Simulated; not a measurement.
Method: DFT PBE, scalar-relativistic, plane waves, PAW. Settings: cutoff 420 eV, Γ-centred meshes spaced at most about 0.3 Å⁻¹, and about 0.25 Å⁻¹ or finer for metals (2π included), Gaussian smearing. No spin polarisation.

These are static total energies at zero pressure.

Two relaxed structures of Sn2Ge3Se5:

A.

```
CELL_PARAMETERS angstrom
-2.06805 2.06805 14.78015
2.06805 -2.06805 14.78015
2.06805 2.06805 -14.78015
ATOMIC_POSITIONS crystal
Sn 0.90186 0.90186 0.00000
Sn 0.09814 0.09814 0.00000
Ge 0.70613 0.70613 0.00000
Ge 0.29387 0.29387 0.00000
Ge 0.50000 0.50000 0.00000
Se 0.79471 0.79471 0.00000
Se 0.40431 0.40431 0.00000
Se 0.00000 0.00000 0.00000
Se 0.59569 0.59569 0.00000
Se 0.20529 0.20529 0.00000
```

B.

```
CELL_PARAMETERS angstrom
2.05589 1.18697 16.86377
-2.05589 1.18697 16.86377
0.00000 -2.37394 16.86377
ATOMIC_POSITIONS crystal
Sn 0.09906 0.09906 0.09906
Sn 0.90094 0.90094 0.90094
Ge 0.30195 0.30195 0.30195
Ge 0.69805 0.69805 0.69805
Ge 0.50000 0.50000 0.50000
Se 0.00000 0.00000 0.00000
Se 0.39620 0.39620 0.39620
Se 0.80197 0.80197 0.80197
Se 0.19803 0.19803 0.19803
Se 0.60380 0.60380 0.60380
```

**Question.** Which would you expect to be lower, and how large is the difference?

**Answer.** B is lower, by 13 meV/atom. A has Sn and Ge ordered on rock salt sites, space group I4/mmm (No. 139), 25.3 Å³/atom and no gap on its mesh; B has Sn and Ge ordered on rock salt sites, space group R-3m (No. 166), 24.7 Å³/atom and a gap of 0.10 eV. In A, Sn has 5 Se at 2.90–2.93 Å and 1 Se at 3.17 Å; Ge on a site of symmetry 4mm has 1 Se at 2.62 Å, 4 Se at 2.92 Å and 1 Se at 3.26 Å; Se on a site of symmetry 4mm has 1 Ge at 2.62 Å, 4 Ge at 2.92 Å and 1 Sn at 3.17 Å; 3 more sites not described. In B, Sn has 6 Se at 3.00 Å; Ge on a site of symmetry 3m has 6 Se at 2.86 Å; Se on a site of symmetry -3m has 6 Ge at 2.86 Å; 3 more sites not described. Both come from invented guesses.

For metals, differences of a few meV/atom aren't resolved. Kohn–Sham gaps at this level usually fall short of measured ones. The zero gap of I4/mmm may come from the functional, which often closes small gaps. Cells relaxed within their symmetry can be saddle points.
